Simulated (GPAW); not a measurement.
# MnRh (F-43m) in GPAW: convergence with plane-wave cutoff (eV)

Aim: find how far plane-wave cutoff (eV) must go before the results for MnRh settle, at PBE. This setting moves, with any that are tied to it; all else stays.

All numbers are computed with GPAW 26.7.0; they aren't measurements. Logs are shortened: lines on timing, memory, paths and dates and some standing lists are left out, and cuts for length are marked. The log counts tension as positive stress, the text compression.

## Step 1: The structure

It takes space group F-43m (No. 216, cubic). The conventional cell has a = 4.504 Å, b = 4.504 Å, c = 4.504 Å, α = 90.00°, β = 90.00°, γ = 90.00°. Around Mn (site symmetry -43m) lie 4 Rh at 1.95 Å. Rh (site symmetry -43m) has 4 Mn at 1.95 Å as nearest neighbours.

The cell was built by a generator and needn't be a form met in nature.

## Step 2: With plane-wave cutoff (eV) 200

run.py reads:

```python
from ase import Atoms
from ase.dft.bandgap import bandgap
from ase.io import write
from ase.units import GPa
from gpaw import GPAW, PW

atoms = Atoms(['Mn', 'Rh'],
              cell=[[0.0, 2.25207231, 2.25207231],
                    [2.25207231, 0.0, 2.25207231],
                    [2.25207231, 2.25207231, 0.0]],
              scaled_positions=[[0.0, 0.0, 0.0],
                                [0.75, 0.75, 0.75]],
              pbc=True)
atoms.set_initial_magnetic_moments([4.0, 0.6])

calc = GPAW(mode=PW(200),
            xc='PBE',
            kpts={'size': (8, 8, 8), 'gamma': True},
            occupations={'name': 'fermi-dirac', 'width': 0.05},
            nbands=28,
            convergence={'density': 1e-05, 'energy': 1e-05},
            maxiter=100,
            txt='gpaw.txt')
atoms.calc = calc
energy = atoms.get_potential_energy()
forces = atoms.get_forces()
stress = atoms.get_stress()
calc.write('gs.gpw')
write('result.traj', atoms)
print(f'Energy: {energy:.6f} eV')
print('Forces (eV/A):')
print(forces.round(4))
print('Stress (GPa):', (stress / GPa).round(3))
print('Moments:', calc.get_magnetic_moments().round(3))
print('Fermi level:', round(calc.get_fermi_level(), 4), 'eV')
print(f'Gap: {bandgap(calc)[0]:.4f} eV, direct: {bandgap(calc, direct=True)[0]:.4f} eV')
```

Potentials or basis: GPAW PAW data sets (gpaw-data 1.2.1), pw.

Run with:

```bash
> OMP_NUM_THREADS=1 python run.py
```

gpaw.txt:

```text
__  _  _
 | _ |_)|_||  |
 |__||  | ||/\| - 26.7.0

Input parameters:
  mode=PW(ecut=200.0),
  convergence={'density': 1e-05, 'energy': 1e-05},
  kpts=MonkhorstPack(size=(8, 8, 8), gamma=True),
  maxiter=100,
  nbands=28,
  occupations=Occupations(name='fermi-dirac', width=0.05),
  xc=XC(name='PBE')

Diagonalizing LCAO Hamiltonian
Converting LCAO to pw mode

                  Rh

       Mn

Atoms  # Å, Bohr magnetons
|   | symbol |        x |        y |        z |    initial magnetic moments |
|---|--------|----------|----------|----------|-----------------------------|
| 0 |     Mn | 0.000000 | 0.000000 | 0.000000 | ( 0.0000,  0.0000,  4.0000) |
| 1 |     Rh | 3.378108 | 3.378108 | 3.378108 | ( 0.0000,  0.0000,  0.6000) |

Unit cell  # Å
| periodic |        x |        y |        z |  lengths |    angles |
|----------|----------|----------|----------|----------|-----------|
|      yes | 0.000000 | 2.252072 | 2.252072 | 3.184911 | 60.000000 |
|      yes | 2.252072 | 0.000000 | 2.252072 | 3.184911 | 60.000000 |
|      yes | 2.252072 | 2.252072 | 0.000000 | 3.184911 | 60.000000 |

Number of symmetries: 24
Symmetry operations  # r_c * U_cc + t_c -> r_c
|    | kind |            matrix            |
|----|------|------------------------------|
|  0 |  E   |  1, 0, 0,  0, 1, 0,  0, 0, 1 |
|  1 |  σ   |  1, 0, 0,  0, 0, 1,  0, 1, 0 |
|  2 |  σ   |  1, 0,-1,  0, 1,-1,  0, 0,-1 |
|  3 |  C3  |  1, 0,-1,  0, 0,-1,  0, 1,-1 |
|  4 |  C3  |  1,-1, 0,  0,-1, 1,  0,-1, 0 |
|  5 |  σ   |  1,-1, 0,  0,-1, 0,  0,-1, 1 |
|  6 |  σ   |  0, 1, 0,  1, 0, 0,  0, 0, 1 |
|  7 |  C3  |  0, 1, 0,  0, 0, 1,  1, 0, 0 |
|  8 |  C2  |  0, 1,-1,  1, 0,-1,  0, 0,-1 |
|  9 |  S4  |  0, 1,-1,  0, 0,-1,  1, 0,-1 |
| 10 |  C3  |  0, 0, 1,  1, 0, 0,  0, 1, 0 |
| 11 |  σ   |  0, 0, 1,  0, 1, 0,  1, 0, 0 |
| 12 |  S4  |  0, 0,-1,  1, 0,-1,  0, 1,-1 |
| 13 |  C3  |  0, 0,-1,  0, 1,-1,  1, 0,-1 |
| 14 |  S4  |  0,-1, 1,  1,-1, 0,  0,-1, 0 |
| 15 |  C2  |  0,-1, 1,  0,-1, 0,  1,-1, 0 |
| 16 |  C3  |  0,-1, 0,  1,-1, 0,  0,-1, 1 |
| 17 |  S4  |  0,-1, 0,  0,-1, 1,  1,-1, 0 |
| 18 |  S4  | -1, 1, 0, -1, 0, 1, -1, 0, 0 |
| 19 |  C3  | -1, 1, 0, -1, 0, 0, -1, 0, 1 |
| 20 |  C3  | -1, 0, 1, -1, 1, 0, -1, 0, 0 |
| 21 |  S4  | -1, 0, 1, -1, 0, 0, -1, 1, 0 |
| 22 |  σ   | -1, 0, 0, -1, 1, 0, -1, 0, 1 |
| 23 |  C2  | -1, 0, 0, -1, 0, 1, -1, 1, 0 |

BZ-sampling:
  Number of BZ points: 512
  Number of IBZ points: 29

  Monkhorst-Pack size: [8, 8, 8]
  Monkhorst-Pack shift: [0.0625, 0.0625, 0.0625]

K-points  # in reciprocal-cell coordinates
|     |                                coordinates |     weight |
|-----|--------------------------------------------|------------|
|   0 | (  0.00000000,   0.00000000,   0.00000000) | 0.00195312 |
|   1 | (  0.12500000,   0.12500000,   0.00000000) | 0.01171875 |
|   2 | (  0.12500000,   0.12500000,   0.12500000) | 0.01562500 |
|   3 | (  0.25000000,   0.12500000,   0.12500000) | 0.02343750 |
|   4 | (  0.25000000,   0.25000000,   0.00000000) | 0.01171875 |
|   5 | (  0.25000000,   0.25000000,   0.12500000) | 0.04687500 |
|   6 | (  0.25000000,   0.25000000,   0.25000000) | 0.01562500 |
|   7 | (  0.37500000,   0.25000000,  -0.37500000) | 0.04687500 |
|   8 | (  0.37500000,   0.25000000,   0.12500000) | 0.04687500 |
|   9 | (  0.37500000,   0.25000000,   0.25000000) | 0.04687500 |
| ... |                                            |            |
|  28 | (  0.50000000,   0.50000000,   0.50000000) | 0.00781250 |

Plane wave coefficients: 156
Cutoff: 200.0 eV

Spin-components: 2 (collinear spins)
Bands:           28
Projectors:      12
Spin-degeneracy: 1
Datatype:        complex128

Parallelization:
  kpt:    1
  domain: 1
  band:   1

Density:
  Valence electrons: 30.0
  Components: 2
  Grid points: [12 12 12]
  Charge: 0.0  # |e|

Potential:
  Grid points: [12 12 12]

species:
  Mn:
    name:    Manganese
    Z:       25.0
    valence: 15
    core:    10
    charge:  0.0  # [|e|]
    compensation charges:
      type: gauss
      rc: 0.38  # [Å]
      lmax: 2
    cutoffs:
      filter: 2.14  # [Å]
      core: 0.86  # [Å]
    projectors
    | kind |    occ | energy [eV] | rcut [Å] |
    |------|--------|-------------|----------|
    |   3s |  2.000 |     -85.859 |    1.275 |
    |   4s |  2.000 |      -5.106 |    1.275 |
    |   3p |  6.000 |     -54.597 |    1.281 |
    |   4p |  0.000 |      -1.371 |    1.281 |
    |   3d |  5.000 |      -6.771 |    1.138 |
    |    d |        |      20.441 |    1.138 |

    Using partial waves for Mn as LCAO basis

  Rh:
    name:    Rhodium
    Z:       45.0
    valence: 15
    core:    30
    charge:  0.0  # [|e|]
    compensation charges:
      type: gauss
      rc: 0.38  # [Å]
      lmax: 2
    cutoffs:
      filter: 2.48  # [Å]
      core: 2.35  # [Å]
    projectors
    | kind |    occ | energy [eV] | rcut [Å] |
    |------|--------|-------------|----------|
    |   5s |  1.000 |      -4.297 |    1.270 |
    |   4p |  6.000 |     -50.429 |    1.381 |
    |   5p |  0.000 |      -0.852 |    1.381 |
    |   4d |  8.000 |      -5.942 |    1.244 |
    |    s |        |      22.915 |    1.270 |
    |    d |        |      21.270 |    1.244 |

    Using partial waves for Rh as LCAO basis

Reference energy: -161648.735073  # eV

eigensolver:
  PPCG
  Converge bands: occupied
  niter=2

density mixing:
  MSR1-Mixer
  Pratt-step length: 0.05
  Maximum mixing coefficient: 0.75
  Old densities: 10
  SVD Regularization: 0.005
  Good broyden scale: 1.0
  Trust region scale: 1.0
  Backstep threshold: 4.0
  History deletion threshold: 6.0
  Fourier metric: weight=20.0, sigma=0.015

occupation numbers:
  Fermi-Dirac:
    width: 0.0500  # eV

poisson solver:
  ecut: 1600.0  # eV

xc functional:
  name: PBE with 2 nearest neighbor stencil

convergence criteria:
- Maximum integral of absolute [dens]ity change: 1e-05 electrons / valence electron
- Maximum [total energy] change in last 3 cyles: 1e-05 eV / valence electron
- Maximum integral of absolute [eigenst]ate change: 4e-08 eV^2 / valence electron
maximum number of iterations: 100

SCF iterations
|iter     | |      energy | eigst |  dens |  magmom |
|---------|-|-------------|-------|-------|---------|
|iter:   1| |   -7.406583 | -0.51 |       |  +4.6032|
|iter:   2| |   -7.241348 | -3.45 | -0.80 |  +4.4491|
|iter:   3| |   -7.909963 | -3.06 | -0.86 |  +3.1663|
|iter:   4| |   -8.699742 | -2.41 | -0.97 |  +1.4263|
|iter:   5| |   -8.468970 | -3.00 | -1.27 |  +0.7053|
|iter:   6| |   -8.557210 | -3.88 | -1.62 |  +0.1643|
|iter:   7| |   -8.555513 | -3.55 | -1.79 |  -0.4601|
|iter:   8| |   -8.579815 | -4.38 | -1.86 |  -0.0289|
|iter:   9| |   -8.580021 | -5.48 | -2.73 |  +0.0085|
|iter:  10| |   -8.580088c| -6.72 | -3.31 |  -0.0044|
|iter:  11| |   -8.580097c| -7.20 | -3.75 |  +0.0035|
|iter:  12| |   -8.580099c| -8.52c| -3.89 |  +0.0013|
|iter:  13| |   -8.580100c| -7.58c| -4.37 |  +0.0000|
|iter:  14| |   -8.580100c| -9.17c| -5.69c|  -0.0000|

Converged in 14 steps
Energy contributions relative to reference atoms: (reference = -161648.735073)

Energy contributions:
  Kinetic:         101.276934
  Coulomb:         -83.411654
  Zero:              0.435306
  External:          0.000000
  Xc:              -26.877947
  Entropy:          -0.005477
  Spinorbit:         0.000000
  ----------------------------
  Free energy:      -8.582838
  Extrapolated:     -8.580100

dipole moment: (-5.415960, -5.415960, -5.415960)  # |e|*Ang

Total magnetic moment: (0.000000, 0.000000, -0.000005)

Local magnetic moments
|        x |        y |         z |
|----------|----------|-----------|
| 0.000000 | 0.000000 | -0.000002 |  # Mn   0
| 0.000000 | 0.000000 |  0.000004 |  # Rh   1

Fermi level: 13.280
Eigenvalues  # (at kpt = [0.000, 0.000, 0.000])
| band index |      eig [eV] | occ [0-1] |      eig [eV] | occ [0-1] |
|------------|---------------|-----------|---------------|-----------|
|          0 |       -66.034 |     1.000 |       -66.034 |     1.000 |
|        ... |               |           |               |           |
|          8 |         6.953 |     1.000 |         6.953 |     1.000 |
|          9 |         6.953 |     1.000 |         6.953 |     1.000 |
|         10 |         8.025 |     1.000 |         8.025 |     1.000 |
|         11 |         8.025 |     1.000 |         8.025 |     1.000 |
|         12 |         8.025 |     1.000 |         8.025 |     1.000 |
|         13 |        12.792 |     1.000 |        12.792 |     1.000 |
[... 8 lines left out ...]
|         22 |        33.529 |     0.000 |        33.529 |     0.000 |
|         23 |        33.533 |     0.000 |        33.533 |     0.000 |
|        ... |               |           |               |           |
|         27 |        39.591 |     0.000 |        39.591 |     0.000 |

No gap
No difference between direct/indirect transitions

Forces  # eV/Ang
|        x |        y |        z |
|----------|----------|----------|
|  0.00000 | -0.00000 | -0.00000 |  # Mn   0
| -0.00000 |  0.00000 |  0.00000 |  # Rh   1

Stress tensor  # eV/Ang^3
|         x |         y |         z |
|-----------|-----------|-----------|
| -0.884993 | -0.000000 | -0.000000 |
| -0.000000 | -0.884993 |  0.000000 |
| -0.000000 |  0.000000 | -0.884993 |

# Writing to gs.gpw (mode='')
```

Wall time 9.2 s (1 thread of Intel Xeon 6975P-C (Granite Rapids), shared host); peak memory 0.13 GiB.

What came out:

- Free energy: -8.5828 eV
- Pressure: 141.8 GPa
- Band gap on the k mesh: none (metal or under the smearing width)
- Net moment: 0.00 μB per cell

## Step 3: With plane-wave cutoff (eV) 250

Changes to run.py since step 2:

```diff
@@ -15,3 +15,3 @@
 
-calc = GPAW(mode=PW(200),
+calc = GPAW(mode=PW(250),
             xc='PBE',
```

Potentials or basis: GPAW PAW data sets (gpaw-data 1.2.1), pw.

Run with:

```bash
> OMP_NUM_THREADS=1 python run.py
```

It took 10 s on 1 thread of Intel Xeon 6975P-C (Granite Rapids), shared host; peak memory 0.13 GiB.

Results:

* Free energy: -9.4487 eV
* Pressure: 162.6 GPa
* Band gap on the k mesh: none (metal or under the smearing width)
* Net moment: 0.00 μB per cell

## Step 4: With plane-wave cutoff (eV) 300

Changes to run.py since step 3:

```diff
@@ -15,3 +15,3 @@
 
-calc = GPAW(mode=PW(250),
+calc = GPAW(mode=PW(300),
             xc='PBE',
```

Run with:

```bash
> OMP_NUM_THREADS=1 python run.py
```

Run time: 12 s. Hardware: 1 thread of Intel Xeon 6975P-C (Granite Rapids), shared host; peak memory 0.14 GiB.

What came out:

- Free energy: -9.8419 eV
- Pressure: 164.4 GPa
- Band gap on the k mesh: none (metal or under the smearing width)
- Net moment: 0.00 μB per cell

## Step 5: With plane-wave cutoff (eV) 350

Changes to run.py since step 4:

```diff
@@ -15,3 +15,3 @@
 
-calc = GPAW(mode=PW(300),
+calc = GPAW(mode=PW(350),
             xc='PBE',
```

Run with:

```bash
> OMP_NUM_THREADS=1 python run.py
```

Wall time 12 s (1 thread of Intel Xeon 6975P-C (Granite Rapids), shared host); peak memory 0.14 GiB.

What came out:

```
Free energy            : -10.0696 eV
Pressure               : 166.7 GPa
Band gap on the k mesh : none (metal or under the smearing width)
Net moment             : 0.00 μB per cell
```

## Step 6: With plane-wave cutoff (eV) 400

Changes to run.py since step 5:

```diff
@@ -15,3 +15,3 @@
 
-calc = GPAW(mode=PW(350),
+calc = GPAW(mode=PW(400),
             xc='PBE',
```

Potentials or basis: GPAW PAW data sets (gpaw-data 1.2.1), pw.

Run with:

```bash
> OMP_NUM_THREADS=1 python run.py
```

Run time: 14 s. Hardware: 1 thread of Intel Xeon 6975P-C (Granite Rapids), shared host; peak memory 0.14 GiB.

Results:

```
Free energy            : -10.1766 eV
Pressure               : 169.2 GPa
Band gap on the k mesh : none (metal or under the smearing width)
Net moment             : 0.00 μB per cell
```

## Step 7: With plane-wave cutoff (eV) 500

Changes to run.py since step 6:

```diff
@@ -15,3 +15,3 @@
 
-calc = GPAW(mode=PW(400),
+calc = GPAW(mode=PW(500),
             xc='PBE',
```

Run with:

```bash
> OMP_NUM_THREADS=1 python run.py
```

Wall time 24 s (1 thread of Intel Xeon 6975P-C (Granite Rapids), shared host); peak memory 0.16 GiB.

The run converged. Its results:

```
Free energy            : -10.2263 eV
Pressure               : 171.2 GPa
Band gap on the k mesh : none (metal or under the smearing width)
Net moment             : 0.00 μB per cell
```

## Step 8: With plane-wave cutoff (eV) 600

Changes to run.py since step 7:

```diff
@@ -15,3 +15,3 @@
 
-calc = GPAW(mode=PW(500),
+calc = GPAW(mode=PW(600),
             xc='PBE',
```

Run with:

```bash
> OMP_NUM_THREADS=1 python run.py
```

It took 24 s on 1 thread of Intel Xeon 6975P-C (Granite Rapids), shared host; peak memory 0.17 GiB.

Results (log left out):

* Free energy: -10.2295 eV
* Pressure: 171.4 GPa
* Band gap on the k mesh: none (metal or under the smearing width)
* Net moment: 0.00 μB per cell

## Step 9: With plane-wave cutoff (eV) 800

Changes to run.py since step 8:

```diff
@@ -15,3 +15,3 @@
 
-calc = GPAW(mode=PW(600),
+calc = GPAW(mode=PW(800),
             xc='PBE',
```

Potentials or basis: GPAW PAW data sets (gpaw-data 1.2.1), pw.

Run with:

```bash
> OMP_NUM_THREADS=1 python run.py
```

Wall time 37 s (1 thread of Intel Xeon 6975P-C (Granite Rapids), shared host); peak memory 0.2 GiB.

Results (log left out):

| Property | Result |
| --- | --- |
| Free energy | -10.2301 eV |
| Pressure | 171.4 GPa |
| Band gap on the k mesh | none (metal or under the smearing width) |
| Net moment | 0.00 μB per cell |

## Step 10: With plane-wave cutoff (eV) 1000

Changes to run.py since step 9:

```diff
@@ -15,3 +15,3 @@
 
-calc = GPAW(mode=PW(800),
+calc = GPAW(mode=PW(1000),
             xc='PBE',
```

Run with:

```bash
> OMP_NUM_THREADS=1 python run.py
```

Wall time 43 s (1 thread of Intel Xeon 6975P-C (Granite Rapids), shared host); peak memory 0.23 GiB.

Results (log left out):

```yaml
Free_energy: -10.2302 eV
Pressure: 171.4 GPa
Band_gap_on_the_k_mesh: none (metal or under the smearing width)
Net_moment: 0.00 μB per cell
```

## Step 11: Summary

```tsv
plane-wave cutoff (eV)	energy less the tightest run, at zero smearing (meV/atom)	pressure (GPa)	SCF cycles	CPU time (s)	peak memory (GiB)
200	823.67	141.79	14	9.2	0.13
250	390.73	162.61	14	10	0.13
300	194.12	164.35	14	12	0.14
350	80.30	166.73	14	12	0.14
400	26.80	169.17	14	14	0.14
500	1.94	171.22	14	24	0.16
600	0.35	171.42	14	24	0.17
800	0.06	171.43	14	37	0.2
1000	0.00	171.44	14	43	0.23
```

Against the tightest run, the energy stays within 1 meV/atom from 600 on; the pressure stays within 0.1 GPa from 600 on. The tightest run that finished is the yardstick and may itself not be fully converged.

Caveats: the starting moments collapsed, and a magnetic state may lie lower; the pressure on the cell as given is tens of GPa.
